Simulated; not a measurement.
All numbers below come from DFT PBE, scalar-relativistic, plane waves, PAW. Cutoff 420 eV, Γ-centred meshes of about 0.25 Å⁻¹ or finer for metals and 0.3 Å⁻¹ for insulators (2π included), Gaussian smearing. No spin polarisation.

Temperature and zero-point effects are left out.

Two forms of SrLu4Ir3 were relaxed alike.

A.

```
Sr Lu Ir
1.0
     3.38978    0.00000    0.00000
     0.00000    3.38978    0.00000
     0.00000    0.00000   16.53645
Sr Lu Ir
1 4 3
Direct
  0.50000 0.50000 0.00000
  0.00000 0.00000 0.80110
  0.00000 0.00000 0.19890
  0.00000 0.00000 0.39834
  0.00000 0.00000 0.60166
  0.50000 0.50000 0.29268
  0.50000 0.50000 0.50000
  0.50000 0.50000 0.70732
```

B.

```
Sr Lu Ir
1.0
     4.61520    0.00000    0.00000
     0.00000    4.61520    0.00000
     0.00000    0.00000    9.31711
Sr Lu Ir
1 4 3
Direct
  0.50000 0.50000 0.50000
  0.00000 0.50000 0.18346
  0.50000 0.00000 0.18346
  0.00000 0.50000 0.81654
  0.50000 0.00000 0.81654
  0.50000 0.50000 0.00000
  0.00000 0.00000 0.35923
  0.00000 0.00000 0.64077
```

**Question.** Which would you expect to be lower, and how large is the difference?

**Answer.** B is lower, by 36 meV/atom. A has space group P4/mmm (No. 123), 23.8 Å³/atom and no gap on its mesh; B has space group P4/mmm (No. 123), 24.8 Å³/atom and no gap. Counting all near atoms (those within 1.25 times the shortest distance at each site; a plus sign parts nearer from farther groups; a slash parts the counts of unlike sites), A has Sr 4+8, Lu 4+5/8+6, Ir 8+5/8+6 and B has Sr 16, Lu 4+5, Ir 5/8. The lower one is the more open, so pressure narrows the difference. Both come from trial cells of a structure search.

Spin–orbit coupling, which can matter for Ir, is left out. A magnetic state wasn't ruled out in cells without spin, among them P4/mmm at 23.8 Å³/atom. Trial moments fell under 0.15 μB along the way in P4/mmm; another start might hold them. Cells relaxed within their symmetry can be saddle points.

Wall times with 8 atoms in the input, where recorded: PBE single point (2 runs), 1.8 to 2.1 min each; PBE cell relaxation (2 runs), 9.8 to 13 min each. They ran on one thread of Intel Xeon at 2.5 GHz (Skylake/Cascade Lake). Launch command: `dft run input.yaml --threads 1 --pin off --max-ram 2560MiB --backend cpu --events-out ev --progress --plain --runs-dir out`. Each time covers all that its run computed. The hosts were shared, and the program was a development build.
